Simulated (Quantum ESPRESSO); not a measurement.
The system is TiSe.

```
Ti Se
1.0
     0.00000    3.10300    3.10300
     3.10300    0.00000    3.10300
     3.10300    3.10300    0.00000
Ti Se
1 1
Direct
  0.00000 0.00000 0.00000
  0.25000 0.25000 0.25000
```

The cell comes from a database or a generator and needn't be the stable form of this composition.

Base run:

| Property | Result |
| --- | --- |
| Program | Quantum ESPRESSO 7.5 |
| Functional | PBE |
| Potentials or basis | SG15 PBE 1.2 |
| Cutoff | 952 eV |
| Density cutoff | 3810 eV |
| k mesh | 5 × 5 × 5 |
| Occupations | fermi-dirac, width 0.05 eV |
| Spin | no spin polarisation |

Its results: band gap on the k mesh none (metal or under the smearing width); pressure -9.9 GPa.

Q: The run is repeated on the same cell with these changes: potentials or basis from SG15 PBE 1.2 to unnamed-code NC SR PBE; cutoff from 952 eV to 1170 eV; density cutoff from 3810 eV to 4680 eV; k mesh from 5 × 5 × 5 to 2 × 2 × 2; valence electrons from 18 to 28. What comes out?

A: Band gap on the k mesh none (metal or under the smearing width); pressure -7.8 GPa.

Caveats: some runs use coarse meshes.

Not every run made on this cell is shown here.

Time and hardware: of two timed runs behind this (PBE single point; inputs of 2 atoms), the shorter took 6.8 s of wall time and the longer 7.8 s, on 1 to 2 threads or MPI ranks of Arm Neoverse V1 or Arm Neoverse V2. Launch command of the longer: `OMP_NUM_THREADS=1 mpirun -n 2 pw.x -nk 2 -in pw.in > pw.out`. The hosts were shared, so the times are rough.
